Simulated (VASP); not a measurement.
# ZrH (F-43m) in VASP: relaxation of cell and atoms with PBE

Aim: the relaxation of cell and atoms of ZrH with PBE.

Everything below comes from runs of VASP 6.6.1. Logs are shortened: lines on timing, memory, paths and dates and some standing lists are left out, and cuts for length are marked.

## (1) Starting point

It takes space group F-43m (No. 216, cubic). Conventional cell: a = 4.540 Å, b = 4.540 Å, c = 4.540 Å, α = 90.00°, β = 90.00°, γ = 90.00°. Zr (site symmetry -43m) is surrounded by 4 H at 1.97 Å. H (site symmetry -43m) is surrounded by 4 Zr at 1.97 Å.

The cell was built by a generator and needn't be a form met in nature.

## (2) Relaxation of cell and atoms, PBE

INCAR reads:

```
SYSTEM = ZrH
  ALGO = Fast
  EDIFF = 1E-4
  EDIFFG = -0.08
  ENCUT = 520
  GGA = PE
  IBRION = 2
  ISIF = 3
  ISMEAR = 0
  LASPH = .True.
  LCHARG = .False.
  LREAL = .False.
  LWAVE = .False.
  NELM = 60
  NSW = 24
  PREC = Normal
  SIGMA = 0.15
```

KPOINTS reads:

```
k-points
0
Gamma
  8 8 8
  0 0 0
```

POSCAR reads:

```
ZrH
1.0
    0.0000000000      2.2700000000      2.2700000000
    2.2700000000      0.0000000000      2.2700000000
    2.2700000000      2.2700000000      0.0000000000
Zr H
1 1
Direct
    0.0000000000      0.0000000000      0.0000000000
    0.7500000000      0.7500000000      0.7500000000
```

Potentials or basis: VASP PAW PBE potentials, release 64 (Zr_sv, H).

Launch:

```console
> cat potpaw_PBE.64/Zr_sv/POTCAR potpaw_PBE.64/H/POTCAR > POTCAR
> mpirun -np 1 vasp_std > vasp.out
```

OUTCAR:

```text
SYSTEM = ZrH
   EDIFF = 1E-4
   EDIFFG = -0.08
   ENCUT = 520
   GGA = PE
   IBRION = 2
   ISIF = 3
   ISMEAR = 0
   LASPH = .True.
   LREAL = .False.
   NELM = 60
   NSW = 24
   PREC = Normal

 ion  position               nearest neighbor table
   1  0.000  0.000  0.000-   2 1.97   2 1.97   2 1.97   2 1.97
   2  0.750  0.750  0.750-   1 1.97   1 1.97   1 1.97   1 1.97

  LATTYP: Found a face centered cubic cell.
 ALAT       =     4.5400000000

  Lattice vectors:

 A1 = (   0.0000000000,   2.2700000000,   2.2700000000)
 A2 = (   2.2700000000,   0.0000000000,   2.2700000000)
 A3 = (   2.2700000000,   2.2700000000,   0.0000000000)

Analysis of symmetry for initial positions (statically):
=====================================================================
 Subroutine PRICEL returns:
 Original cell was already a primitive cell.

 Routine SETGRP: Setting up the symmetry group for a
 face centered cubic supercell.

 Subroutine GETGRP returns: Found 24 space group operations
 (whereof 24 operations were pure point group operations)
 out of a pool of 48 trial point group operations.

The static configuration has the point symmetry T_d .

Analysis of symmetry for dynamics (positions and initial velocities):
=====================================================================
 Subroutine PRICEL returns:
 Original cell was already a primitive cell.

 Routine SETGRP: Setting up the symmetry group for a
 face centered cubic supercell.

 Subroutine GETGRP returns: Found 24 space group operations
 (whereof 24 operations were pure point group operations)
 out of a pool of 48 trial point group operations.

The dynamic configuration has the point symmetry T_d .

 Subroutine INISYM returns: Found 24 space group operations
 (whereof 24 operations are pure point group operations),
 and found     1 'primitive' translations

----------------------------------------------------------------------------------------

                                     Primitive cell

  volume of cell :      23.3942

  direct lattice vectors                    reciprocal lattice vectors
     0.000000000  2.270000000  2.270000000    -0.220264317  0.220264317  0.220264317
     2.270000000  0.000000000  2.270000000     0.220264317 -0.220264317  0.220264317
     2.270000000  2.270000000  0.000000000     0.220264317  0.220264317 -0.220264317

  length of vectors
     3.210264787  3.210264787  3.210264787     0.381508988  0.381508988  0.381508988
[... 96 lines left out ...]
   ISMEAR =     0;   SIGMA  =   0.15  broadening in eV -4-tet -1-fermi 0-gaus
   EFERMI_NEDOS =   21; number of points for ismear=-14 and -15
   IALGO  =     68    algorithm
   IMIX   =      4    mixing-type and parameters
     AMIX     =   0.40;   BMIX     =  1.00
     AMIX_MAG =   1.60;   BMIX_MAG =  1.00
  volume/ion in A,a.u.               =      11.70        78.94
  Fermi-wavevector in a.u.,A,eV,Ry     =   1.345923  2.543425 24.647059  1.811508
  Thomas-Fermi vector in A             =   2.473796
   LORBIT       =      0    0 simple, 1 ext, 2 COOP (PROOUT), +10 PAW based schemes
   GGA     = PE    functional components
   LHFCALC =     F    Hartree Fock is set to
   AEXX    =    0.0000 exact exchange contribution
   IVDW    =     0    specifies the selected vdW correction
   LEPSILON=     F    determine dielectric tensor
   LRPA    =     F    only Hartree local field effects (RPA)
 conjugate gradient relaxation of ions
 non-spin polarized calculation
 RMM-DIIS sequential band-by-band and
 Gauss-broadening in eV      SIGMA  =   0.15
  energy-cutoff  :      520.00
  volume of cell :       23.39
 maximum number of plane-waves:       648
   NGX = 11   NGY = 11   NGZ = 11

--------------------------------------- Ionic step        1  -------------------------------------------

 number of electron      13.0000002 magnetization

 Free energy of the ion-electron system (eV)
  ---------------------------------------------------
  ext. energy  EPLUGINS =         0.00000000
  ---------------------------------------------------
  free energy    TOTEN  =       -12.37599273 eV

  energy without entropy =      -12.36250320  energy(sigma->0) =      -12.36924797

------------------------ aborting loop because EDIFF is reached ----------------------------------------

  FORCE on cell =-STRESS in cart. coord.  units (eV):
  Direction    XX          YY          ZZ          XY          YZ          ZX
  --------------------------------------------------------------------------------------
  -------------------------------------------------------------------------------------
  Total        2.9917558      2.9917558      2.9917558      0.0000000     -0.0000000      0.0000000
  in kB      204.8939619    204.8939619    204.8939619      0.0000000     -0.0000000      0.0000000
  external PRESSURE =     204.8939619 kB  Pullay stress =       0.0000000 kB
[... 59 lines left out ...]
--------------------------------------- Ionic step        3  -------------------------------------------

 number of electron      12.9999995 magnetization

 Free energy of the ion-electron system (eV)
  ---------------------------------------------------
  ext. energy  EPLUGINS =         0.00000000
  ---------------------------------------------------
  free energy    TOTEN  =       -12.57836443 eV

  energy without entropy =      -12.56575619  energy(sigma->0) =      -12.57206031

 E-fermi :   7.7678     XC(G=0): -10.8896

 val. band max:        7.6358527052   @ k =  -0.3750   0.3750   0.0000
 cond. band min:       7.8231220752   @ k =  -0.3750   0.5000   0.1250
 fundamental gap:      0.1872693700
 Fermi energy:         7.7678449641

 k-point     1 :       0.0000    0.0000    0.0000
  band No.  band energies     occupation
      1     -41.1339      2.00000
      2     -18.8216      2.00000
      3     -18.8216      2.00000
      4     -18.8215      2.00000
      5      -0.1130      2.00000
      6       8.3321      0.00000
      7       8.3321      0.00000
      8       8.3322      0.00000
      9      10.6631      0.00000
     10      11.6091      0.00000
[... 287 lines left out ...]
 k-point    24 :      -0.3750    0.2500    0.1250
  band No.  band energies     occupation
      1     -41.0390      2.00000
      2     -19.3931      2.00000
      3     -19.0811      2.00000
      4     -18.9583      2.00000
      5       2.1546      2.00000
      6       6.8847      2.00000
      7       7.3108      1.99998
      8       9.2758      0.00000
      9      11.6967      0.00000
     10      13.2135      0.00000

 [... further k-points ...]
[... 5 lines left out ...]
  --------------------------------------------------------------------------------------
  -------------------------------------------------------------------------------------
  Total       -0.0613394     -0.0613394     -0.0613394      0.0000000     -0.0000000     -0.0000000
  in kB       -3.6548140     -3.6548140     -3.6548140      0.0000000     -0.0000000     -0.0000000
  external PRESSURE =      -3.6548140 kB  Pullay stress =       0.0000000 kB
[... 17 lines left out ...]
  FREE ENERGIE OF THE ION-ELECTRON SYSTEM (eV)
  ---------------------------------------------------
  free  energy   TOTEN  =       -12.5783644339 eV

  energy  without entropy=      -12.5657561948  energy(sigma->0) =      -12.57206031

 reached required accuracy - stopping structural energy minimisation
```

CONTCAR:

```text
ZrH
   1.00000000000000
     0.0000000000000000    2.3778526261820430    2.3778526261820430
     2.3778526261820430   -0.0000000000000000    2.3778526261820430
     2.3778526261820430    2.3778526261820430    0.0000000000000000
  Zr              H
     1     1
Direct
     0.0000000000000000    0.0000000000000000    0.0000000000000000
     0.7500000000000000    0.7500000000000000    0.7500000000000000

  0.00000000E+00  0.00000000E+00  0.00000000E+00
  0.00000000E+00  0.00000000E+00  0.00000000E+00
```

It took 7.3 s on 1 thread of Intel Xeon 6975P-C (Granite Rapids), shared host; peak memory 0.12 GiB.

Results:

```yaml
Free_energy: -12.5784 eV
Relaxed_volume: 13.44 Å³/atom
Relaxed_cell: a = 3.363 Å, b = 3.363 Å, c = 3.363 Å, α = 60.00°, β = 60.00°, γ = 60.00°
Space_group_after_relaxing_to_0.05_Å: F-43m (No. 216)
Energy_gained_by_relaxing: 101.2 meV/atom
Ionic_steps: 3
Pressure_after_relaxing: -0.4 GPa
Band_gap_on_the_k_mesh: none (metal or under the smearing width)
```

The path:
```
step  energy change (eV)  largest force (eV/Å)  pressure (GPa)  volume (Å³)
   1              0.0000                0.0000           20.49        23.39
   2             -0.1568                0.0000           -6.46        28.83
   3             -0.2024                0.0000           -0.37        26.89
```

Final structure:
```cif
data_structure
_symmetry_space_group_name_H-M 'P 1'
_symmetry_Int_Tables_number 1
_cell_length_a 3.3628
_cell_length_b 3.3628
_cell_length_c 3.3628
_cell_angle_alpha 60.000
_cell_angle_beta 60.000
_cell_angle_gamma 60.000
_cell_volume 26.89
loop_
_atom_site_label
_atom_site_type_symbol
_atom_site_fract_x
_atom_site_fract_y
_atom_site_fract_z
_atom_site_occupancy
Zr1 Zr 0.00000 0.00000 0.00000 1
H1 H 0.75000 0.75000 0.75000 1
```

Caveat: the relaxation stopped at a loose force limit of 0.08 eV/Å, so its end isn't a converged minimum.
